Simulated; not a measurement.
# ThS (100): surface energy and levels, part 3 of 3

Aim: for ThS, compute energy, relaxation and work function or band edges of the (100) face.

DFT PBE, scalar-relativistic, plane waves, PAW. The steps go on from the part before.

### Step 8. Variant: chi_scale 0.0, dr2_threshold 1.0e-06

Input file input.yaml:

```yaml
crystal:
  lattice:
    - [4.0418341644, 0.0, 0.0]
    - [0.0, 4.0418341644, 0.0]
    - [0.0, 0.0, 23.5740250383]
  atoms:
    - { symbol: Th, position: [0.0, 0.0, 0.3181467733] }
    - { symbol: S, position: [0.5, 0.5, 0.3181467733] }
    - { symbol: Th, position: [0.5, 0.5, 0.4393822578] }
    - { symbol: S, position: [0.0, 0.0, 0.4393822578] }
    - { symbol: Th, position: [0.0, 0.0, 0.5606177422] }
    - { symbol: S, position: [0.5, 0.5, 0.5606177422] }
    - { symbol: Th, position: [0.5, 0.5, 0.6818532267] }
    - { symbol: S, position: [0.0, 0.0, 0.6818532267] }
basis:
  ecutwfc: 420
kpoints:
  mp_grid: { grid: [9, 9, 1] }
hamiltonian:
  xc: pbe
scf:
  occupations: { method: gaussian, width: 0.1 }
  initial_density: { chi_scale: 0.0 }
  convergence: { dr2_threshold: 1.0e-06 }
output:
  forces: true
  eigenvalues: true
relax:
  adjacent_minimum: "off"
  f_tol: 0.02
  max_steps: 60
efield:
  axis: 3
  dipole_correction: true
  ramp_width: 0.04
```

On the command line:

```sh
$ dft run input.yaml --threads 2 --pin off --max-ram 5632MiB --backend cpu --events-out ev --progress --plain --runs-dir out
```

Log, cut to the lines that bear on the results:

```text
Warning: scf.convergence.dr2_threshold = 1e-6 eV is looser than this run's default, which is 1e-7 eV or tighter. The error in the forces grows as the threshold's square root, so leave the key out unless less accurate forces are enough
Warning: RAYON_NUM_THREADS=2 ignored (pool sized by the plan → 2); use --threads N
[...]
Pseudopotentials: kind: paw
Pseudopotential: Th, paw, valence charge 12, recommended cutoff 420 eV (normal), Th.paw
Pseudopotential: S, paw, valence charge 6, recommended cutoff 420 eV (normal), S.paw
Functional definition: PBE
[...]
Crystal: 8 atoms, lattice volume = 385.115 Å³
[...]
WARN: efield: at this solve's end the planar-averaged density reaches 2.04e-5 e/Å³ inside the ramp window [0.9376, 0.0624] (bound 1e-5 e/Å³); the window's nearer edge stands 6.03 Å from this solve's nearest atom along the axis. Its work functions, free energy, forces, stress, dipole, [...]
--- Band table (eV; the first three rows and the last of 15) ---
[...]
--- Relaxed structure (4 steps of the walk, 4 accepted, 0 SCFs on fresh bases) ---
  F+E_penalty+E_count = -56556.09273925 eV   max|allowed force component| = 1.037e-2 eV/Å
  atoms:
    - { symbol: Th, position: [2.587257998259126e-35, 0.0, 0.32552014895094783] }
    - { symbol: S, position: [0.5, 0.5, 0.3095249327317277] }
    - { symbol: Th, position: [0.5, 0.5, 0.43618410092931165] }
    - { symbol: S, position: [9.492767750336491e-36, 0.0, 0.4427732942906196] }
    - { symbol: Th, position: [-9.865117800078459e-36, 0.0, 0.5638155312967552] }
    - { symbol: S, position: [0.5, 0.5, 0.5572264983822077] }
    - { symbol: Th, position: [0.5, 0.5, 0.6744801812782901] }
    - { symbol: S, position: [-2.475566616082327e-35, 0.0, 0.6904753121401399] }
```

Run time: 94 s. Hardware: 2 threads of Arm Neoverse V1, shared host; peak memory 0.65 GiB.

```tsv
run	ending	energy change	gap (eV)	force (eV/Å)	cycles	time
step 7	converged	0	0.00	0.01	-	1.9 min
variant	converged	0.0 meV/atom	0.00	0.01	-	94 s
```

Same state: the changed start and convergence setting leaves the energy within 0.5 meV/atom.

### Step 9. Surface energy and levels of (100)

The surface energy is (E_slab − N·E_bulk) / 2A, with N = 8 atoms and A = 16.34 Å².

|  | as cut | relaxed |
| --- | --- | --- |
| surface energy, mean of both faces | 1.03 J/m² | 0.83 J/m² |
| work function | 2.50 eV | 2.33 eV |
| dipole along +c (e·Å/cell) | 0.000 | 0.000 |

How the layers moved (bottom to top):

```tsv
plane	atoms	spacing to the next, as cut (Å)	relaxed (Å)	change (%)	rumpling (Å)
1	ThS	2.858	2.875	+0.6	0.377
2	ThS	2.858	2.853	-0.2	0.155
3	ThS	2.858	2.875	+0.6	0.155
4	ThS				0.377
```

### Step 10. Summary of results

The summary covers parts 1 to 3.

```
                                  quantity      value
surface energy, (100), cut with ThS on top  0.83 J/m²
 work function, (100), cut with ThS on top    2.33 eV
```

On (100) the top spacing expands by 0.6 %, and relaxation gains 0.205 J/m² a face. The top plane rumples by 0.38 Å. In some runs the vacuum holds more charge than the dipole correction wants, so vacuum levels can be off. Spin-orbit coupling is left out for Th.
